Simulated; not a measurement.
**CdTe: a single-point run**

Aim: a sound single-point run of CdTe. The structure is shown as the input types it. The cell is built on a prototype (CsCl type) and needn't be the phase found in nature.

Computed with an electronic-structure code (density functional or hybrid calculation with the settings of its input, plane waves (as first typed), unless a step's input says otherwise).

7 further runs of the same task are left out: 7 that didn't finish.

## 1. The structure to begin with

The structure is cubic, space group Pm-3m (No. 221). Conventional cell: a = 3.761 Å, b = 3.761 Å, c = 3.761 Å, α = 90.00°, β = 90.00°, γ = 90.00°. Cd (site symmetry m-3m) is surrounded by 8 Te at 3.26 Å. Around Te (site symmetry m-3m) lie 8 Cd at 3.26 Å.

As a file:

```xyz
2
Lattice="3.7611 0.0000 0.0000 0.0000 3.7611 0.0000 0.0000 0.0000 3.7611" Properties=species:S:1:pos:R:3 pbc="T T T"
Cd    0.0000    0.0000    0.0000
Te    1.8805    1.8805    1.8805
```

## 2. Running it

File input.yaml:

```yaml
crystal:
  lattice:
    - [3.761075369, 0.0, 0.0]
    - [0.0, 3.761075369, 0.0]
    - [0.0, 0.0, 3.761075369]
  atoms:
    - { symbol: Cd, position: [0.0, 0.0, 0.0] }
    - { symbol: Te, position: [0.5, 0.5, 0.5] }
kpoints:
  mp_grid: { grid: [6, 6, 6] }
hamiltonian:
  xc: r2scan
scf:
  occupations: { method: fermi_dirac, width: 0.02 }
  n_extra_bands: 4
  mixing: { beta: 0.005 }
  max_iter: 59
output:
  forces: true
  stress: true
  eigenvalues: true
```

The run is started by

```
$ dft run input.yaml --threads 4 --pin off --max-ram 3686MiB --backend cpu --events-out ev --progress --plain --runs-dir out
```

The program printed:

```text
Warning: RAYON_NUM_THREADS=4 ignored (pool sized by the plan → 4); use --threads N
scf.n_extra_bands = 4 over 18 filled bands (N_el = 36.0): the run solves 22 bands
Engine: dft, x86_64-unknown-linux-gnu
Pseudopotentials: kind: paw
Pseudopotential: Cd, paw, valence charge 20, recommended cutoff 500 eV (meta_gga), Cd.paw
Pseudopotential: Te, paw, valence charge 16, recommended cutoff 500 eV (meta_gga), Te.paw
Functional definition: r2SCAN
  parameter k0 = 0.174
  parameter k1 = 0.065
  parameter a1 = 4.9479
  exchange = r2scan_x(k0 = k0, k1 = k1, a1 = a1)
  correlation = r2scan_c
Crystal: 2 atoms, lattice volume = 53.203 Å³
Basis set: ecut = 500 eV, 1357 PW (Γ), exchange–correlation on 120×120×120 points (64 copies of the dense FFT grid, shifted against one another)
Bands: 22, of which v1, the nominal top of the filled ones, is band 18 counted from 1 (17 counted from 0)
Symmetry: 48 space group operations
Space group: Pm-3m (ITA 221), of the structure as read, at distance tolerance 3.8e-5 Å
k-points: 20 of 216
Non-local potential: Cd, projectors of the file, l = 0: 3, l = 1: 2, l = 2: 2, l = 3: 1
Non-local potential: Te, projectors of the file, l = 0: 2, l = 1: 2, l = 2: 2, l = 3: 2
PAW form: soft (Blöchl's): semilocal exchange-correlation on the pseudo side does not see the compensation charge
PAW frozen core: Cd, regenerated for the run's functional (the file was generated under x = pbe(κ = 0.804, μ = 0.2195149727645171), c = pbe(β = 0.06672455060314922))
PAW frozen core: Te, regenerated for the run's functional (the file was generated under x = pbe(κ = 0.804, μ = 0.2195149727645171), c = pbe(β = 0.06672455060314922))
PAW one-centre angular grid: Cd, 590 points (default); XC on 160 Gauss nodes
PAW one-centre angular grid: Te, 590 points (default); XC on 160 Gauss nodes
Initial density: superposition of atomic densities (neutral atoms: chi_scale 0, normalization atom), corrected by the library's trained network
Initial wavefunctions: pseudopotential atomic-orbital guess
Functional: x = r2scan, c = r2scan; τ floored in thin density (d = 2e-4 eV/Å³)
SCF iter   1: F=—  HF=-15262.895143 eV  |F-HF|=—  |Δ(HF+E_count)|=         —  Δρ=5.82e-3  dr2=1.88e-2  dr2_τ=8.10e-3  ethr=1.77e-3  ⟨swp⟩=6.2  Hψ=2101  notcnv=0
preconditioner: auto → Kerker (q_TF=auto, 2.556 Å⁻¹)  [metal: Δε(μ)=0.024 eV  Ē_g=11.766 eV  σ=0.020 eV  W_gap=0.29  n_scr=18 (ndim 8)  ℏωp=21.6 eV  f_vac=0.000  D(μ)=3.85/eV (n_scr^D=32)]
SCF iter   2: F=—  HF=-15262.904216 eV  |F-HF|=—  |Δ(HF+E_count)|=   9.07e-3  Δρ=5.98e-3  dr2=2.07e-2  dr2_τ=1.03e-3  ethr=5.22e-5  ⟨swp⟩=2.2  Hψ=865  notcnv=0
SCF iter   3: F=—  HF=-15262.904266 eV  |F-HF|=—  |Δ(HF+E_count)|=   5.00e-5  Δρ=6.00e-3  dr2=2.09e-2  dr2_τ=1.01e-3  ethr=5.22e-5  ⟨swp⟩=1.0  Hψ=440  notcnv=0
SCF iter   4: F=—  HF=-15262.903817 eV  |F-HF|=—  |Δ(HF+E_count)|=   4.49e-4  Δρ=5.78e-3  dr2=1.99e-2  dr2_τ=8.75e-4  ethr=5.22e-5  ⟨swp⟩=2.0  Hψ=516  notcnv=0
SCF iter   5: F=—  HF=-15262.905419 eV  |F-HF|=—  |Δ(HF+E_count)|=   1.60e-3  Δρ=5.61e-3  dr2=1.99e-2  dr2_τ=8.10e-4  ethr=5.22e-5  ⟨swp⟩=2.0  Hψ=520  notcnv=0
SCF iter   6: F=—  HF=-15262.905731 eV  |F-HF|=—  |Δ(HF+E_count)|=   3.12e-4  Δρ=5.17e-3  dr2=1.86e-2  dr2_τ=6.53e-4  ethr=5.22e-5  ⟨swp⟩=1.8  Hψ=493  notcnv=0
SCF iter   7: F=—  HF=-15262.905246 eV  |F-HF|=—  |Δ(HF+E_count)|=   4.84e-4  Δρ=4.09e-3  dr2=1.45e-2  dr2_τ=3.85e-4  ethr=5.16e-5  ⟨swp⟩=2.0  Hψ=519  notcnv=0
SCF iter   8: F=—  HF=-15262.898949 eV  |F-HF|=—  |Δ(HF+E_count)|=   6.30e-3  Δρ=3.27e-3  dr2=1.17e-2  dr2_τ=3.37e-4  ethr=4.03e-5  ⟨swp⟩=2.0  Hψ=689  notcnv=0
SCF iter   9: F=—  HF=-15262.891197 eV  |F-HF|=—  |Δ(HF+E_count)|=   7.75e-3  Δρ=4.20e-3  dr2=1.78e-2  dr2_τ=4.19e-4  ethr=3.26e-5  ⟨swp⟩=2.1  Hψ=678  notcnv=0
SCF iter  10: F=—  HF=-15262.897551 eV  |F-HF|=—  |Δ(HF+E_count)|=   6.35e-3  Δρ=2.89e-3  dr2=9.03e-3  dr2_τ=3.84e-4  ethr=3.26e-5  ⟨swp⟩=2.1  Hψ=696  notcnv=0
SCF iter  11: F=—  HF=-15262.905273 eV  |F-HF|=—  |Δ(HF+E_count)|=   7.72e-3  Δρ=6.93e-4  dr2=3.77e-4  dr2_τ=1.22e-5  ethr=2.51e-5  ⟨swp⟩=2.9  Hψ=749  notcnv=0
SCF iter  12: F=—  HF=-15262.905729 eV  |F-HF|=—  |Δ(HF+E_count)|=   4.56e-4  Δρ=2.12e-4  dr2=1.96e-5  dr2_τ=5.44e-7  ethr=1.05e-6  ⟨swp⟩=2.0  Hψ=700  notcnv=0
SCF iter  13: F=—  HF=-15262.905790 eV  |F-HF|=—  |Δ(HF+E_count)|=   6.11e-5  Δρ=6.14e-5  dr2=1.14e-6  dr2_τ=1.05e-7  ethr=5.45e-8  ⟨swp⟩=2.0  Hψ=621  notcnv=0
SCF iter  14: F=—  HF=-15262.905792 eV  |F-HF|=—  |Δ(HF+E_count)|=   1.34e-6  Δρ=1.85e-5  dr2=1.84e-7  dr2_τ=1.15e-8  ethr=3.18e-9  ⟨swp⟩=2.0  Hψ=801  notcnv=0
SCF iter  15: F=-15262.905792 eV  HF=-15262.905792 eV  |F-HF|=8.47e-9  |Δ(HF+E_count)|=   2.75e-8  Δρ=4.93e-6  dr2=1.14e-8  dr2_τ=7.58e-10  ethr=2.78e-10  ⟨swp⟩=5.8  Hψ=1784  notcnv=0
SCF 1 converged in 15 iterations: F = -15262.905792 eV  dr2 = 1.14e-8
SCF converged after 15 iterations
Free energy (F): -15262.905792 eV
Harris-Foulkes:  -15262.905792 eV  (|F-HF|=8.47e-9)
Internal energy: -15262.901170 eV  (E = F + TS)
E sigma→0 (E₀):  -15262.903481 eV
Entropy (-TS):   -0.004622 eV (-2.311 meV/atom)
Fermi energy:    11.410969 eV
--- Per-component energies (eV) ---
  E_band       = -698.502111
  E_kinetic    = 685.863830
  E_local      = -4279.911509  (includes V_loc(G=0)·N_el)
  E_nonlocal   = -275.976029
  E_hartree    = 2228.867000
  E_xc         = -283.078665
  E_vxc        = -356.799481  (∫ρ·V_xc dr)
  E_paw        = -8792.871116  (= ΣΔE_a)
  E_vpaw       = -953.424594  (= ΣTr[D̂ρ^β])
  E_aug_tail   = -0.000034  (compensation charges beyond the density's cutoff)
  E_vtau       = 24.013480  (kinetic-family band-sum trace: ∫τ·v_τ [+ j·A + Jᵃ·Aᵃ] dr)
  E_ewald      = -4545.514732
  E_core_change = -0.279915  (= ΣΔE_core)
  E_smearing   = -0.004622  (= −TS)
  E_closure    = 0.000000  (closes the sum)
  Σ components = -15262.905792   (vs F -15262.905792, Δ=0.00e0)
--- Forces (eV/Å), atoms counted from 1 ---
  atom   1  Cd    -0.00000000     0.00000000    -0.00000000
  atom   2  Te     0.00000000    -0.00000000    -0.00000000
  max |Σ_I F_I| component: 1.67e-29 eV/Å
--- Stress (GPa, compression-positive) ---
       -0.006428      -0.000000       0.000000
       -0.000000      -0.006428       0.000000
        0.000000       0.000000      -0.006428
  P = ⅓ Tr σ = -0.0064 GPa (-0.064 kbar)
--- Band table (eV; the first three rows and the last of 20) ---
  k-point 0: bands = ["-94.1007", "-54.2543", "-54.2543", "-54.2543", "-26.2033", "-26.2033", "-26.1960", "-26.1960", "-26.1960", "-1.3537", "2.3307", "2.3307", "2.5925", "2.5925", "2.5925", "10.2989", "10.2989", "10.2989", "10.6819", "16.7051", "16.7051", "21.5659"]
  k-point 1: bands = ["-94.1007", "-54.2546", "-54.2543", "-54.2543", "-26.2032", "-26.2008", "-26.1966", "-26.1966", "-26.1959", "-1.1427", "2.3375", "2.3733", "2.5540", "2.5540", "2.5947", "8.1190", "10.5824", "10.5824", "12.2155", "16.8756", "17.9183", "20.1398"]
  k-point 2: bands = ["-94.1007", "-54.2552", "-54.2543", "-54.2543", "-26.2031", "-26.1977", "-26.1977", "-26.1959", "-26.1958", "-0.6272", "2.3513", "2.4395", "2.4797", "2.4797", "2.5991", "6.0826", "11.2642", "11.2642", "13.4590", "17.0258", "17.3264", "18.0638"]
  k-point 19: bands = ["-94.1007", "-54.2554", "-54.2554", "-54.2554", "-26.2007", "-26.2007", "-26.2007", "-26.1882", "-26.1882", "1.3245", "2.2097", "2.2097", "2.2097", "2.7170", "2.7170", "8.9509", "8.9509", "8.9509", "12.0616", "12.5516", "12.5516", "12.5516"]
```

It took 1 s on 4 threads of an x86-64 CPU, shared host; peak memory 0.51 GiB.

## 3. Checking the result

The program finished normally. That alone doesn't make the input a sound one.

In the input, scf.mixing.beta is 0.005. What could go wrong: mixing too weak. Here it converged all the same; such a setting changes the road, not the converged state.

The test: delete scf.mixing.beta (the default then holds).

## 4. Second run, to compare

Besides the cure, the input differs in scf.max_iter.

Edit input.yaml of step 2 so:

```diff
@@ -15,4 +15,2 @@
   n_extra_bands: 4
-  mixing: { beta: 0.005 }
-  max_iter: 59
 output:
```

The run is started by

```
$ dft run input.yaml --threads 4 --pin off --max-ram 3686MiB --backend cpu --events-out ev --progress --plain --runs-dir out
```

Excerpt of the output:

```text
[...]
Basis set: ecut = 500 eV, 1357 PW (Γ), exchange–correlation on 120×120×120 points (64 copies of the dense FFT grid, shifted against one another)
[...]
k-points: 20 of 216
[...]
SCF iter   1: F=—  HF=-15262.895143 eV  |F-HF|=—  |Δ(HF+E_count)|=         —  Δρ=5.82e-3  dr2=1.88e-2  dr2_τ=8.10e-3  ethr=1.77e-3  ⟨swp⟩=6.2  Hψ=2101  notcnv=0
preconditioner: auto → Kerker (q_TF=auto, 2.556 Å⁻¹)  [metal: Δε(μ)=0.024 eV  Ē_g=11.766 eV  σ=0.020 eV  W_gap=0.29  n_scr=18 (ndim 8)  ℏωp=21.6 eV  f_vac=0.000  D(μ)=3.85/eV (n_scr^D=32)]
SCF iter   2: F=—  HF=-15262.905049 eV  |F-HF|=—  |Δ(HF+E_count)|=   9.91e-3  Δρ=3.98e-3  dr2=1.11e-2  dr2_τ=4.27e-4  ethr=5.22e-5  ⟨swp⟩=2.2  Hψ=866  notcnv=0
[...]
SCF iter   6: F=—  HF=-15262.905791 eV  |F-HF|=—  |Δ(HF+E_count)|=   4.47e-6  Δρ=3.18e-5  dr2=4.99e-7  dr2_τ=1.34e-8  ethr=2.62e-8  ⟨swp⟩=2.0  Hψ=621  notcnv=0
SCF iter   7: F=-15262.905792 eV  HF=-15262.905792 eV  |F-HF|=1.04e-9  |Δ(HF+E_count)|=   5.55e-7  Δρ=8.46e-6  dr2=2.19e-8  dr2_τ=1.44e-9  ethr=2.78e-10  ⟨swp⟩=6.5  Hψ=1876  notcnv=0
[...]
SCF converged after 7 iterations
Free energy (F): -15262.905792 eV
[...]
E sigma→0 (E₀):  -15262.903481 eV
[...]
Fermi energy:    11.410974 eV
[...]
  P = ⅓ Tr σ = -0.0068 GPa (-0.068 kbar)
[...]
```

Wall time 0.74 s (4 threads of an x86-64 CPU, shared host); peak memory 0.51 GiB.

```
       run     ending  energy change  pressure (GPa)  gap (eV)  force (eV/Å)  cycles    time
 first try  converged   0.0 meV/atom             0.0      0.00          0.00      15     1 s
second try  converged              0             0.0      0.00          0.00       7  0.74 s
```

## 5. Summary of results

```
                           quantity                      value
                          first try   converged, 15 SCF cycles
                 setting under test          mixing.beta 0.005
                         second try    converged, 7 SCF cycles
energy (zero set by the potentials)             -15262.9058 eV
                           pressure                  -0.01 GPa
                    gap on the mesh  none (metal on this mesh)
                      largest force                 0.000 eV/Å
```

In words: Both runs end at the same energy: the doubtful setting did not spoil the result here, but it cost 15 cycles against 7.
